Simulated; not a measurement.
The calculation used DFT PBE, scalar-relativistic, plane waves, PAW, and for the lanthanide a 4f-in-core norm-conserving potential. All cells share a 690 eV cutoff and Γ-centred k meshes spaced at most about 0.3 Å⁻¹ (about 0.25 or finer for metals, 2π included). No spin polarisation in the final relaxations.

These are static total energies at zero pressure.

Two forms of Sm₃O were relaxed alike.

A. Space group Fm-3m (No. 225), cubic, a = 7.403 Å. Around Sm on a site of symmetry -43m lie 4 O at 3.21 Å, 4 Sm at 3.21 Å and 6 Sm at 3.70 Å; around Sm on a site of symmetry m-3m lie 8 Sm at 3.21 Å and 6 O at 3.70 Å; around O lie 8 Sm at 3.21 Å and 6 Sm at 3.70 Å.

B. Space group Pm-3m (No. 221), cubic, a = 4.575 Å. Sm is surrounded by 4 O at 3.24 Å and 8 Sm at 3.24 Å; around O lie 12 Sm at 3.24 Å.

**Question.** Which is lower in energy, and by how much?

**Answer.** B is lower, by 227 meV/atom. A has the BiF3 (D0_3) type, space group Fm-3m (No. 225), 25.4 Å³/atom and no gap on its mesh; B has space group Pm-3m (No. 221), 23.9 Å³/atom and no gap. Counting Sm atoms around O (those within 1.25 times the shortest such distance or 1.15 times the sum of covalent radii, 1.27 where that leaves under three; a plus sign parts nearer from farther groups; the shortest distance is added where it exceeds 1.18 times the sum of covalent radii), A has O 8+6 from 3.2 Å and B has O 12 from 3.2 Å. The denser one is the lower, and pressure would at first widen the difference. Even the lower one lies +0.06 eV/atom against the reference forms of the elements (uncorrected), a margin that errors in the energy of the gaseous reference can exceed. Both come from invented guesses. A third cell relaxed alike, in I4/mmm, lies 110 meV/atom below the lower of the two.

In Fm-3m, Pm-3m an odd number of valence electrons (the lanthanide is held trivalent, its 4f shell in the core) allows no gap without spin; another valence of the lanthanide, a larger cell or a magnetic state could open one. A magnetic state wasn't ruled out in cells without spin, among them Fm-3m, Pm-3m. Cells relaxed within their symmetry can be saddle points.

The lanthanide is trivalent by construction, without f bands, f moments or other valences.

Time and hardware: 3 of the runs behind this (PBE cell relaxation; inputs of 4 atoms) took 54 s to 7.4 min of wall time each, on one thread of Intel Xeon at 2.7 GHz. Launch command: `dft run input.yaml --threads 1 --pin off --max-ram 2560MiB --backend cpu --events-out ev --progress --plain --runs-dir out`. The hosts were shared with other jobs. The program was a development build.
